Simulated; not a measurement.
One structure, 3 elements: Mg2C, Mg2Si, Mg2Ge

Plane-wave DFT with scalar-relativistic PAW potentials, cutoff 420 eV, Γ-centred meshes chosen by cell and gap, Gaussian smearing with energies taken to zero width. Every cell was relaxed (cell and atoms) in a run of its own, within the symmetry of its start. Functional: PBE.

All members share space group I4_1/amd and the same sites; only the element on one set of sites changes (C, Si, Ge). Members needn't be the stable form of their composition. Energies over the elements, where given, are against the elements' standard states in the same functional (H₂, N₂, O₂ and halogens uncorrected, Hg as a solid). The first member:

Space group I4_1/amd:1 (No. 141). a = 2.839 Å, b = 2.839 Å, c = 22.442 Å, α = 90.00°, β = 90.00°, γ = 90.00°
| atom | site | symmetry | x | y | z |
| --- | --- | --- | --- | --- | --- |
| Mg | 8e | 2mm. | 0.0000 | 0.0000 | 0.4405 |
| C | 4a | -4m2 | 0.0000 | 0.0000 | 0.0000 |

| compound | V (Å³/atom) | a (Å) | c (Å) | energy over elements (eV/atom) |
| --- | --- | --- | --- | --- |
| Mg2C | 15.07 | 2.839 | 22.442 | 0.791 |
| Mg2Ge | 21.62 | 3.170 | 25.819 | -0.012 |

Q: Predict the member with Si.

A: V (Å³/atom) 20.31, a (Å) 3.081, c (Å) 25.678, energy over elements (eV/atom) 0.120. Interpolating linearly in period between C and Ge would give 18.34 Å³/atom (9.7 % too small), with 0.390 eV/atom over the elements. Over the whole series the volume grows at each step down the group; all are metallic on the mesh; binding against the elements strengthens.

Timing: 7 timed runs behind this (inputs of 2 to 6 atoms) took 1.4 s to 13 min of wall time each (median 5.3 s), on one thread of Arm Neoverse V1 or Intel Xeon Platinum 8259CL (Skylake/Cascade Lake), where recorded. Launch command of the longest: `dft run input.yaml --threads 1 --pin off --max-ram 2560MiB --backend cpu --events-out ev --progress --plain --runs-dir out`. Some hosts were shared, so the times are rough. The program was a development build.
